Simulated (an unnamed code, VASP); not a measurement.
## One calculation of BeSe, two programs

File INCAR:

```
PREC     = Accurate       # precision mode
ENCUT    = 520            # plane-wave cutoff, eV
EDIFF    = 1E-7           # SCF threshold, eV
ISMEAR   = -1             # smearing method
SIGMA    = 0.02           # smearing width, eV
LREAL    = F              # projectors in reciprocal space
LASPH    = T              # aspherical terms in the spheres
NELM     = 100            # most SCF steps
ALGO     = Normal         # electronic algorithm
ISIF     = 2              # what is computed and relaxed
LWAVE    = F              # write WAVECAR
LCHARG   = F              # write CHGCAR
GGA      = PE             # functional
NBANDS   = 16             # bands
```

KPOINTS

```
Automatic mesh
0
Gamma
  12 12 4
```

Contents of POSCAR:

```
BeSe
1.0
    3.5786368301      0.0000000000      0.0000000000
   -1.7893184150      3.0991904058      0.0000000000
    0.0000000000      0.0000000000      7.2282676457
Be Se
2 2
Direct
    0.3333333333      0.6666666667      0.2500000000
    0.6666666667      0.3333333333      0.7500000000
    0.6666666667      0.3333333333      0.2500000000
    0.3333333333      0.6666666667      0.7500000000
```

Input for the unnamed code:

```yaml
crystal:
  lattice:
    - [3.5786368301, 0.0, 0.0]
    - [-1.789318415, 3.0991904058, 0.0]
    - [0.0, 0.0, 7.2282676457]
  atoms:
    - { symbol: Be, position: [0.3333333333, 0.6666666667, 0.25] }
    - { symbol: Be, position: [0.6666666667, 0.3333333333, 0.75] }
    - { symbol: Se, position: [0.6666666667, 0.3333333333, 0.25] }
    - { symbol: Se, position: [0.3333333333, 0.6666666667, 0.75] }
kpoints:
  mp_grid: { grid: [12, 12, 4] }
  band_path:
    path:
      - [0.0, 0.0, 0.0]
      - [0.5, 0.0, 0.0]
      - [0.3333333333, 0.3333333333, 0.0]
      - [0.0, 0.0, 0.5]
      - [0.5, 0.0, 0.5]
      - [0.3333333333, 0.3333333333, 0.5]
      - [0.0, -0.5, 0.25]
      - [0.223958, 0.229167, 0.0]
      - [0.0, -0.5, 0.317708]
    npoints: 1
hamiltonian:
  xc: pbe
scf:
  occupations: { method: fermi_dirac, width: 0.02 }
  n_extra_bands: 5
output:
  forces: true
  stress: true
  eigenvalues: true
  write_density: true
  write_potential: true
  elf: true
  volumetric_format: npy
```

Change from the starting cell: hydrostatic strain -2.4%.

Alike in both runs: task single point; functional PBE; k mesh 12 × 12 × 4; occupations fermi-dirac, width 0.02 eV; no spin polarisation.

|  | VASP | unnamed code |
| --- | --- | --- |
| version | VASP 6.6.1 | unnamed code |
| potentials or method | VASP PAW PBE potentials, release 64 (Be, Se) | plane waves, PAW |
| plane-wave cutoff (eV) | 520 | 420 |
| valence electrons in the cell | 16 | 36 |

```tsv
	VASP	unnamed code	unnamed code less VASP
gap on the k mesh at the Fermi level (eV)	3.34	3.34	0.000
pressure (GPa)	5.9	5.7	-0.19
largest component of the traceless stress (GPa)	4.78	4.60	-0.181
```

The two sets of potentials don't hold the same shells in valence.

Caveats: this functional lacks dispersion, which binds the layers, so the pressure and a relaxed spacing across them are unreliable. A k mesh can miss the band edges.

Time and hardware:

|  | unnamed code | VASP |
| --- | --- | --- |
| wall time | 1.4 s | not given |
| run on | 4 threads | 1 core |
| processor | Intel Xeon Platinum 8375C (Ice Lake) | Intel Xeon Platinum 8488C (Sapphire Rapids) |
| launch command | `dft run input.yaml --threads 4 --pin off --max-ram 3686MiB --backend cpu --events-out ev --progress --plain --runs-dir out` | `mpirun -np 1 vasp_std > vasp.out` |

Each time is that of a single run on a host shared with other jobs, which can slow it. A run may also have computed things that aren't shown. The unnamed code was a development build.
